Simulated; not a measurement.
Property card for Hf$_{3}$H

Theory: DFT PBE, scalar-relativistic, plane waves, PAW.

Settings: cutoff 420 eV, Γ-centred mesh 12×12×2 on the computed 8-atom cell, Gaussian smearing of 0.10 eV; no spin polarisation.

The structure is relaxed at this level of theory with its symmetry kept, and needn't be the ground state of this composition.

```yaml
crystal:
  lattice:
    - [3.21215, 0.00000, 0.00000]
    - [-1.60608, 2.78181, 0.00000]
    - [0.00000, 0.00000, 15.70070]
  atoms:
    - { symbol: Hf, position: [0.33333, 0.66667, 0.09573] }
    - { symbol: Hf, position: [0.66667, 0.33333, 0.90427] }
    - { symbol: Hf, position: [0.33333, 0.66667, 0.41956] }
    - { symbol: Hf, position: [0.66667, 0.33333, 0.58044] }
    - { symbol: Hf, position: [0.66667, 0.33333, 0.25805] }
    - { symbol: Hf, position: [0.33333, 0.66667, 0.74195] }
    - { symbol: H, position: [0.33333, 0.66667, 0.96230] }
    - { symbol: H, position: [0.66667, 0.33333, 0.03770] }
```

| Property | Result |
| --- | --- |
| Space group | P-3m1 (No. 164) |
| Volume per atom | 17.54 Å³ |
| Formation energy from the elements' standard states (uncorrected) | -0.139 eV/atom |
| Kohn–Sham band gap | none (metal) |
| Density of states at the Fermi level | 5.4 states/eV per cell |
| Orbital (Löwdin) character within 0.5 eV of the Fermi level | Hf 5d 90 %, unprojected 4 % |
| Bulk modulus | 112 GPa |
| Its pressure derivative | 3.4 |
| Bader charge by site (e) | Hf (2 in the cell) 0.75, Hf (2 in the cell) -0.02, Hf (2 in the cell) 0.00, H (2 in the cell) -0.74 |

Spin-orbit coupling is left out, which matters for the bands of heavy elements.

The cell was found from a proposed guess, not taken from experiment. Löwdin shares on free-atom orbitals overweight diffuse shells.

Wall time of the runs with 8 atoms in the input, where recorded: PBE cell relaxation (2 runs), 40 s to 3.2 min each; PBE single point, 2.7 min. They ran on one thread of Intel Xeon at 2.7 GHz. Launch command: `dft run input.yaml --threads 1 --pin off --max-ram 2560MiB --backend cpu --events-out ev --progress --plain --runs-dir out`. This isn't a like-for-like benchmark. The hosts were shared with other jobs. The program was a development build.
